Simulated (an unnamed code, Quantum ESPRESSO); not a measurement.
# Band line-up of the AlN/GaN(110) superlattice, 5 + 5 layers, a = 4.385 Å, part 4 of 7

How do the band edges meet in the AlN/GaN(110) superlattice, 5 + 5 layers, a = 4.385 Å?

Quantum ESPRESSO 7.5; plane-wave DFT, LDA, GBRV ultrasoft pseudopotentials; cross-check by the unnamed code with PAW datasets.

So far. Step 3 (Self-consistent run of bulk AlN): The run needed 9 iterations to bring the estimated error under 1e-07 Ry. Step 6 (Planar and running averages of bulk AlN): In a crystal the running mean should be flat; that of average.x keeps a ripple of 0.24 eV. The line-up therefore uses an exact Fourier window on the same potential.

**8. Band structure of bulk GaN**

Contents of b.bands.in:

```
&control
  prefix = 'b.bands'
  outdir = './out'
  pseudo_dir = './pseudo'
  calculation = 'bands'
/
&system
  ibrav = 0
  nat = 4
  ntyp = 2
  ecutwfc = 40
  ecutrho = 200
  occupations = 'smearing'
  smearing = 'fd'
  degauss = 0.002
  nbnd = 32
/
&electrons
  conv_thr = 1e-07
  mixing_beta = 0.5
  electron_maxstep = 120
/
ATOMIC_SPECIES
  Ga  69.7230  ga_lda_v1.4.uspp.F.UPF
  N   14.0070  n_lda_v1.2.uspp.F.UPF
CELL_PARAMETERS angstrom
  4.38500000000000 0.00000000000000 0.00000000000000
  0.00000000000000 3.10066323550301 0.00000000000000
  0.00000000000000 0.00000000000000 3.10066323550301
ATOMIC_POSITIONS crystal
  Ga  0.000000000000 0.000000000000 0.000000000000
  N   0.250000000000 0.500000000000 0.000000000000
  Ga  0.500000000000 0.500000000000 0.500000000000
  N   0.750000000000 0.000000000000 0.500000000000
K_POINTS crystal_b
6
  0.0000000000 0.0000000000 0.0000000000 20
  1.0000000000 0.0000000000 0.0000000000 1
  0.0000000000 0.0000000000 0.0000000000 20
  0.5000000000 0.0000000000 0.5000000000 1
  0.0000000000 0.0000000000 0.0000000000 20
  0.0000000000 0.5000000000 0.5000000000 1
```

On the command line:

```sh
> cp -r out/b.save out/b.bands.save
> cp out/b.xml out/b.bands.xml
> OMP_NUM_THREADS=1 mpirun -n 2 pw.x -nk 2 -in b.bands.in > b.bands.out
```

The log of the run:

```text
[banner, memory and clock lines left out]
Program PWSCF v.7.5 starts

          URL

     Atomic positions and unit cell read from directory:
     ./out/b.bands.save/

     Found identity + ( -0.5000 -0.5000 -0.5000) symmetry
     This is a supercell, fractional translations are disabled
     Message from routine setup:
     using ibrav=0 with symmetry is DISCOURAGED, use correct ibrav instead

     G-vector sticks info

     bravais-lattice index     =            0
     lattice parameter (alat)  =       8.2864  a.u.
     unit-cell volume          =     284.4955 (a.u.)^3
     number of atoms/cell      =            4
     number of atomic types    =            2
     number of electrons       =        48.00
     number of Kohn-Sham states=           32
     kinetic-energy cutoff     =      40.0000  Ry
     charge density cutoff     =     200.0000  Ry
     Exchange-correlation= SLA  PZ   NOGX NOGC
                           (   1   1   0   0   0   0   0)

     celldm(1)=   8.286449  celldm(2)=   0.000000  celldm(3)=   0.000000
     celldm(4)=   0.000000  celldm(5)=   0.000000  celldm(6)=   0.000000

     crystal axes: (cart. coord. in units of alat)
               a(1) = (   1.000000   0.000000   0.000000 )
               a(2) = (   0.000000   0.707107   0.000000 )
               a(3) = (   0.000000   0.000000   0.707107 )

     reciprocal axes: (cart. coord. in units 2 pi/alat)
               b(1) = (  1.000000  0.000000  0.000000 )
               b(2) = (  0.000000  1.414214  0.000000 )
               b(3) = (  0.000000  0.000000  1.414214 )

     PseudoPot. # 1 for Ga read from file:
     ./pseudo/ga_lda_v1.4.uspp.F.UPF
     Pseudo is Ultrasoft + core correction, Zval = 19.0
     Generated by new atomic code, or converted to UPF format
     Using radial grid of  871 points,  6 beta functions with:
                l(1) =   0
                l(2) =   0
                l(3) =   1
                l(4) =   1
                l(5) =   2
                l(6) =   2
     Q(r) pseudized with  8 coefficients,  rinner =    1.250   1.250   1.250
                                                       1.250   1.250

     PseudoPot. # 2 for N  read from file:
     ./pseudo/n_lda_v1.2.uspp.F.UPF
     Pseudo is Ultrasoft + core correction, Zval =  5.0
     Generated by new atomic code, or converted to UPF format
     Using radial grid of  729 points,  4 beta functions with:
                l(1) =   0
                l(2) =   0
                l(3) =   1
                l(4) =   1
     Q(r) pseudized with  8 coefficients,  rinner =    0.900   0.900   0.900

     atomic species   valence    mass     pseudopotential
     Ga               19.00    69.72300     Ga( 1.00)
     N                 5.00    14.00700     N ( 1.00)

      8 Sym. Ops. (no inversion) found

   Cartesian axes

     site n.     atom                  positions (alat units)
         1        Ga     tau(   1) = (   0.0000000   0.0000000   0.0000000  )
         2        N      tau(   2) = (   0.2500000   0.3535534   0.0000000  )
         3        Ga     tau(   3) = (   0.5000000   0.3535534   0.3535534  )
         4        N      tau(   4) = (   0.7500000   0.0000000   0.3535534  )

     number of k points=    63  Fermi-Dirac smearing, width (Ry)=  0.0020
                       cart. coord. in units 2pi/alat
        k(    1) = (   0.0000000   0.0000000   0.0000000), wk =   0.0317460
        k(    2) = (   0.0500000   0.0000000   0.0000000), wk =   0.0317460
        k(    3) = (   0.1000000   0.0000000   0.0000000), wk =   0.0317460
        k(    4) = (   0.1500000   0.0000000   0.0000000), wk =   0.0317460
        k(    5) = (   0.2000000   0.0000000   0.0000000), wk =   0.0317460
        k(    6) = (   0.2500000   0.0000000   0.0000000), wk =   0.0317460
        k(    7) = (   0.3000000   0.0000000   0.0000000), wk =   0.0317460
        k(    8) = (   0.3500000   0.0000000   0.0000000), wk =   0.0317460
        k(    9) = (   0.4000000   0.0000000   0.0000000), wk =   0.0317460
        k(   10) = (   0.4500000   0.0000000   0.0000000), wk =   0.0317460
        k(   11) = (   0.5000000   0.0000000   0.0000000), wk =   0.0317460
        k(   12) = (   0.5500000   0.0000000   0.0000000), wk =   0.0317460
        k(   13) = (   0.6000000   0.0000000   0.0000000), wk =   0.0317460
        k(   14) = (   0.6500000   0.0000000   0.0000000), wk =   0.0317460
        k(   15) = (   0.7000000   0.0000000   0.0000000), wk =   0.0317460
        k(   16) = (   0.7500000   0.0000000   0.0000000), wk =   0.0317460
        k(   17) = (   0.8000000   0.0000000   0.0000000), wk =   0.0317460
        k(   18) = (   0.8500000   0.0000000   0.0000000), wk =   0.0317460
        k(   19) = (   0.9000000   0.0000000   0.0000000), wk =   0.0317460
        k(   20) = (   0.9500000   0.0000000   0.0000000), wk =   0.0317460
        k(   21) = (   1.0000000   0.0000000   0.0000000), wk =   0.0317460
        k(   22) = (   0.0000000   0.0000000   0.0000000), wk =   0.0317460
        k(   23) = (   0.0250000   0.0000000   0.0353553), wk =   0.0317460
        k(   24) = (   0.0500000   0.0000000   0.0707107), wk =   0.0317460
        k(   25) = (   0.0750000   0.0000000   0.1060660), wk =   0.0317460
        k(   26) = (   0.1000000   0.0000000   0.1414214), wk =   0.0317460
        k(   27) = (   0.1250000   0.0000000   0.1767767), wk =   0.0317460
        k(   28) = (   0.1500000   0.0000000   0.2121320), wk =   0.0317460
        k(   29) = (   0.1750000   0.0000000   0.2474874), wk =   0.0317460
        k(   30) = (   0.2000000   0.0000000   0.2828427), wk =   0.0317460
        k(   31) = (   0.2250000   0.0000000   0.3181981), wk =   0.0317460
        k(   32) = (   0.2500000   0.0000000   0.3535534), wk =   0.0317460
        k(   33) = (   0.2750000   0.0000000   0.3889087), wk =   0.0317460
        k(   34) = (   0.3000000   0.0000000   0.4242641), wk =   0.0317460
        k(   35) = (   0.3250000   0.0000000   0.4596194), wk =   0.0317460
        k(   36) = (   0.3500000   0.0000000   0.4949747), wk =   0.0317460
        k(   37) = (   0.3750000   0.0000000   0.5303301), wk =   0.0317460
        k(   38) = (   0.4000000   0.0000000   0.5656854), wk =   0.0317460
        k(   39) = (   0.4250000   0.0000000   0.6010408), wk =   0.0317460
        k(   40) = (   0.4500000   0.0000000   0.6363961), wk =   0.0317460
        k(   41) = (   0.4750000   0.0000000   0.6717514), wk =   0.0317460
        k(   42) = (   0.5000000   0.0000000   0.7071068), wk =   0.0317460
        k(   43) = (   0.0000000   0.0000000   0.0000000), wk =   0.0317460
        k(   44) = (   0.0000000   0.0353553   0.0353553), wk =   0.0317460
        k(   45) = (   0.0000000   0.0707107   0.0707107), wk =   0.0317460
[...]
16.9786  17.0243  20.8211  20.8765  22.5178  22.5178  22.5202  22.5346

          k = 0.5000 0.0000 0.7071 (  1220 PWs)   bands (ev):

   -80.4318 -80.4317 -80.4289 -80.4288 -80.4288 -80.4287  -3.5136  -3.5136
    -1.6235  -1.6235  -1.6234  -1.6234  -1.2605  -1.2604  -1.2604  -1.2603
     0.0426   0.0426   4.1870   4.1870  10.7924  10.7924  10.7924  10.7925
    16.9806  16.9806  20.8802  20.8802  22.5089  22.5089  22.5089  22.5089

          k = 0.0000 0.0000 0.0000 (  1229 PWs)   bands (ev):

   -80.4318 -80.4299 -80.4299 -80.4285 -80.4285 -80.4285  -4.6786  -3.2844
    -1.7355  -1.7355  -1.7355  -1.6509  -1.3437  -1.3437  -1.3191  -1.3191
    -1.2217   0.5014   5.3102   8.8422   8.8422  11.8839  11.8839  11.8839
    14.1552  15.1640  18.8121  22.5173  22.5173  22.5173  23.9861  26.5211

          k = 0.0000 0.0354 0.0354 (  1229 PWs)   bands (ev):

   -80.4319 -80.4300 -80.4297 -80.4285 -80.4285 -80.4285  -4.6673  -3.2843
    -1.7341  -1.7334  -1.7334  -1.6489  -1.3485  -1.3436  -1.3201  -1.3185
    -1.2229   0.5112   5.3184   8.8107   8.8170  11.7931  11.8602  11.8602
    14.2484  15.2253  18.8566  22.4542  22.5406  22.5406  23.9728  26.4329

          k = 0.0000 0.0707 0.0707 (  1225 PWs)   bands (ev):

   -80.4318 -80.4301 -80.4297 -80.4286 -80.4285 -80.4283  -4.6335  -3.2842
    -1.7299  -1.7272  -1.7272  -1.6433  -1.3618  -1.3432  -1.3230  -1.3167
    -1.2266   0.5395   5.3425   8.7212   8.7438  11.5560  11.7903  11.7903
    14.4916  15.4036  18.9864  22.2743  22.6097  22.6097  23.9329  26.1792

          k = 0.0000 0.1061 0.1061 (  1213 PWs)   bands (ev):

   -80.4316 -80.4298 -80.4297 -80.4285 -80.4285 -80.4282  -4.5782  -3.2839
    -1.7222  -1.7169  -1.7169  -1.6342  -1.3820  -1.3423  -1.3275  -1.3138
    -1.2327   0.5833   5.3818   8.5874   8.6299  11.2334  11.6776  11.6776
    14.8204  15.6839  19.1918  22.0013  22.7220  22.7220  23.8673  25.7890

          k = 0.0000 0.1414 0.1414 (  1205 PWs)   bands (ev):

   -80.4315 -80.4298 -80.4297 -80.4283 -80.4283 -80.4282  -4.5027  -3.2835
    -1.7102  -1.7027  -1.7027  -1.6225  -1.4065  -1.3410  -1.3331  -1.3098
    -1.2409   0.6380   5.4344   8.4271   8.4859  10.8672  11.5273  11.5273
    15.1874  16.0454  19.4574  21.6640  22.8739  22.8740  23.7771  25.2997

          k = 0.0000 0.1768 0.1768 (  1211 PWs)   bands (ev):

   -80.4314 -80.4299 -80.4298 -80.4285 -80.4285 -80.4284  -4.4094  -3.2831
    -1.6931  -1.6850  -1.6850  -1.6089  -1.4325  -1.3391  -1.3385  -1.3049
    -1.2511   0.6982   5.4976   8.2583   8.3247  10.4791  11.3457  11.3457
    15.5618  16.4646  19.7639  21.2894  23.0608  23.0608  23.6648  24.7503

          k = 0.0000 0.2121 0.2121 (  1209 PWs)   bands (ev):

   -80.4313 -80.4302 -80.4296 -80.4286 -80.4285 -80.4285  -4.3010  -3.2828
    -1.6700  -1.6639  -1.6639  -1.5948  -1.4573  -1.3417  -1.3364  -1.2990
    -1.2627   0.7581   5.5672   8.0974   8.1604  10.0799  11.1398  11.1398
    15.9198  16.9145  20.0880  20.9014  23.2781  23.2781  23.5349  24.1799

          k = 0.0000 0.2475 0.2475 (  1210 PWs)   bands (ev):

   -80.4312 -80.4302 -80.4297 -80.4287 -80.4286 -80.4286  -4.1815  -3.2824
    -1.6415  -1.6397  -1.6397  -1.5814  -1.4790  -1.3386  -1.3325  -1.2925
    -1.2752   0.8121   5.6367   7.9578   8.0079   9.6747  10.9167  10.9168
    16.2382  17.3623  20.4028  20.5219  23.3959  23.5210  23.5210  23.6303

          k = 0.0000 0.2828 0.2828 (  1210 PWs)   bands (ev):

   -80.4309 -80.4303 -80.4296 -80.4292 -80.4287 -80.4287  -4.0555  -3.2821
    -1.6131  -1.6131  -1.6108  -1.5703  -1.4956  -1.3271  -1.3218  -1.2879
    -1.2854   0.8550   5.6979   7.8504   7.8825   9.2660  10.6833  10.6833
    16.4907  17.7626  20.1729  20.6753  23.1534  23.2633  23.7849  23.7849

          k = 0.0000 0.3182 0.3182 (  1202 PWs)   bands (ev):

   -80.4308 -80.4304 -80.4296 -80.4293 -80.4285 -80.4285  -3.9282  -3.2819
    -1.5853  -1.5844  -1.5844  -1.5628  -1.5061  -1.3200  -1.3000  -1.2793
    -1.2779   0.8826   5.7405   7.7827   7.7993   8.8548  10.4458  10.4459
    16.6491  18.0520  19.8764  20.8663  22.8164  23.1626  23.9954  24.0654

          k = 0.0000 0.3536 0.3536 (  1208 PWs)   bands (ev):

   -80.4308 -80.4306 -80.4299 -80.4296 -80.4286 -80.4286  -3.8053  -3.2818
    -1.5720  -1.5602  -1.5543  -1.5543  -1.5097  -1.3114  -1.3104  -1.2703
    -1.1997   0.8920   5.7559   7.7596   7.7701   8.4421  10.2102  10.2102
    16.6916  18.1599  19.6476  20.9361  22.6924  23.1240  23.6196  24.3579

          k = 0.0000 0.3889 0.3889 (  1202 PWs)   bands (ev):

   -80.4308 -80.4305 -80.4299 -80.4295 -80.4287 -80.4287  -3.6918  -3.2819
    -1.5709  -1.5628  -1.5235  -1.5235  -1.5061  -1.3200  -1.3000  -1.2627
    -1.0796   0.8826   5.7405   7.7827   7.7993   8.0285   9.9815   9.9816
    16.6168  18.0520  19.4837  20.8663  22.8164  23.1626  23.3764  24.6575

          k = 0.0000 0.4243 0.4243 (  1222 PWs)   bands (ev):

   -80.4309 -80.4306 -80.4303 -80.4295 -80.4293 -80.4293  -3.5918  -3.2821
    -1.5780  -1.5703  -1.4956  -1.4929  -1.4929  -1.3271  -1.2879  -1.2553
    -0.9217   0.8550   5.6979   7.6160   7.8504   7.8825   9.7645   9.7645
    16.4498  17.7626  19.3630  20.6753  23.1534  23.2610  23.2634  24.9589

          k = 0.0000 0.4596 0.4596 (  1226 PWs)   bands (ev):

   -80.4311 -80.4308 -80.4303 -80.4297 -80.4294 -80.4294  -3.5075  -3.2824
    -1.5893  -1.5814  -1.4790  -1.4630  -1.4630  -1.3325  -1.2752  -1.2482
    -0.7313   0.8121   5.6368   7.2078   7.9578   8.0078   9.5633   9.5634
    16.2292  17.3623  19.2609  20.4027  23.2565  23.3959  23.6303  25.2561

          k = 0.0000 0.4950 0.4950 (  1228 PWs)   bands (ev):

   -80.4313 -80.4312 -80.4302 -80.4296 -80.4295 -80.4295  -3.4392  -3.2828
    -1.6023  -1.5948  -1.4573  -1.4347  -1.4347  -1.3364  -1.2627  -1.2417
    -0.5158   0.7581   5.5672   6.8091   8.0974   8.1604   9.3816   9.3817
    15.9906  16.9145  19.1640  20.0880  23.3352  23.5349  24.1798  25.5418

          k = 0.0000 0.5303 0.5303 (  1230 PWs)   bands (ev):

   -80.4314 -80.4309 -80.4300 -80.4298 -80.4298 -80.4298  -3.3861  -3.2831
    -1.6152  -1.6089  -1.4325  -1.4090  -1.4090  -1.3391  -1.2511  -1.2360
    -0.2856   0.6982   5.4976   6.4279   8.2583   8.3247   9.2225   9.2225
    15.7602  16.4646  19.0706  19.7639  23.4655  23.6648  24.7503  25.8079

          k = 0.0000 0.5657 0.5657 (  1232 PWs)   bands (ev):

   -80.4315 -80.4313 -80.4300 -80.4299 -80.4298 -80.4296  -3.3462  -3.2835
    -1.6271  -1.6224  -1.4065  -1.3867  -1.3867  -1.3410  -1.2409  -1.2310
    -0.0542   0.6380   5.4344   6.0755   8.4271   8.4858   9.0885   9.0886
    15.5557  16.0455  18.9850  19.4574  23.6164  23.7771  25.2997  26.0453

          k = 0.0000 0.6010 0.6010 (  1232 PWs)   bands (ev):

   -80.4315 -80.4314 -80.4300 -80.4299 -80.4297 -80.4296  -3.3177  -3.2839
    -1.6371  -1.6342  -1.3820  -1.3684  -1.3684  -1.3423  -1.2327  -1.2270
     0.1612   0.5833   5.3818   5.7677   8.5874   8.6298   8.9821   8.9821
    15.3883  15.6839  18.9125  19.1918  23.7620  23.8673  25.7890  26.2441

          k = 0.0000 0.6364 0.6364 (  1240 PWs)   bands (ev):

   -80.4318 -80.4315 -80.4301 -80.4299 -80.4299 -80.4297  -3.2988  -3.2842
    -1.6446  -1.6432  -1.3618  -1.3549  -1.3549  -1.3432  -1.2266  -1.2241
     0.3396   0.5395   5.3425   5.5239   8.7212   8.7437   8.9047   8.9048
    15.2649  15.4036  18.8577  18.9864  23.8813  23.9330  26.1792  26.3948

          k = 0.0000 0.6718 0.6718 (  1240 PWs)   bands (ev):

   -80.4319 -80.4316 -80.4301 -80.4300 -80.4299 -80.4297  -3.2879  -3.2843
    -1.6493  -1.6489  -1.3485  -1.3466  -1.3466  -1.3436  -1.2229  -1.2223
     0.4591   0.5112   5.3184   5.3655   8.8107   8.8169   8.8578   8.8579
    15.1894  15.2253  18.8237  18.8566  23.9591  23.9728  26.4329  26.4890

          k = 0.0000 0.7071 0.7071 (  1240 PWs)   bands (ev):

   -80.4318 -80.4318 -80.4300 -80.4299 -80.4299 -80.4298  -3.2844  -3.2844
    -1.6509  -1.6508  -1.3438  -1.3437  -1.3437  -1.3436  -1.2217  -1.2216
     0.5014   0.5014   5.3102   5.3103   8.8422   8.8422   8.8422   8.8422
    15.1640  15.1640  18.8121  18.8121  23.9861  23.9861  26.5211  26.5212

     XML data file, pseudopotentials, collected wavefunctions

```

This step gave:

* valence top, on the run's zero: 11.88 eV
* conduction bottom, on the run's zero: 14.16 eV
* gap by band count: 2.271 eV

Band numbers count within the set of bands kept for display; the cell holds two formula units, so the X point along 001 folds onto the zone centre. Electronic bands along the path, in eV, zero at the Fermi level, which the smearing puts inside the gap; v1 is the highest filled band, c1 the lowest empty one:

```csv
point,v4,v3,v2,v1,c1,c2,c3,c4
L,-1.99,-1.99,-1.99,-1.99,4.20,4.20,8.10,8.10
halfway,-4.32,-3.04,-1.48,-1.48,3.63,4.59,7.25,8.18
Γ,-3.94,-0.89,-0.89,-0.89,1.38,2.39,6.03,9.74
halfway,-5.01,-4.34,-2.57,-2.57,3.91,5.38,6.87,8.16
X,-3.94,-3.94,-3.94,-3.94,2.39,2.39,6.03,6.03
```

The electronic bands as a text plot (rows in eV, shown from -8.6 to 6.0 only):

```
    5.7 |                         ++                            +
    5.1 |      ++++++                         ++++++++
    4.5 | +++++      +++                     +        +
    3.9 |++++++++++++++ +++               +++ ++++++++ +++
    3.3 |              ++  ++           ++ +++        +++ ++
    2.7 |                ++++++++++++++++++              ++++++++
    2.1 |                    +++       +
    1.5 |                       +++++++
    0.9 |
    0.2 |
   -0.4 |
   -1.0 |                *****************
   -1.6 |      **********     **       *  ****
   -2.2 |********           **          ***   ***
   -2.8 |     ** ******    *               ***   *****
   -3.4 |       ***    ******                 **      ******
   -4.0 |          **** *    *************      *         *******
   -4.6 |            *********          ******** ***********
   -5.2 |           *                           ******
   -5.8 |          *                                  ***
   -6.5 |        **                                      ***
   -7.1 |      **    ***********        ***********************
   -7.7 |     *  ****           ********                    *****
   -8.3 |********
         L                        Γ                             X
```

**9. Electrostatic potential of bulk GaN**

Contents of b.pot.in:

```
&inputpp
  prefix = 'b'
  outdir = './out'
  filplot = 'b.pot.dat'
  plot_num = 11
/
```

On the command line:

```sh
> OMP_NUM_THREADS=1 mpirun -n 2 pp.x -in b.pot.in > b.pot.out
```

**10. Macroscopic average of bulk GaN**

Contents of b.avg.in:

```
1
b.pot.dat
1.0
40
3
5.8594043198
```

On the command line:

```sh
> OMP_NUM_THREADS=1 average.x < b.avg.in > b.avg.out
```

Read from the output:

```
average.x's running mean over the crystal, on the run's own zero                  : 5.203 eV
mean potential by an exact Fourier window over the crystal, on the run's own zero : 5.203 eV
```

In a crystal the running mean should be flat; that of average.x keeps a ripple of 0.25 eV. The line-up therefore uses an exact Fourier window on the same potential.

[end of part 4 of 7]

[Logs are printed without paths, hosts, clocks, repeated set-up lines and the standing remarks that a program may print on its own settings, such as how far it seeks lower states.]

[Hosts, paths, dates, database ids (printed as entryN), source tags and the programs' standing remarks are cut or masked in the printed files.]

[Maps of the electrostatic potential energy from the unnamed code leave out the sawtooth potential of an applied field or a dipole correction, so their vacuum need not be flat; planar profiles and work functions include it.]
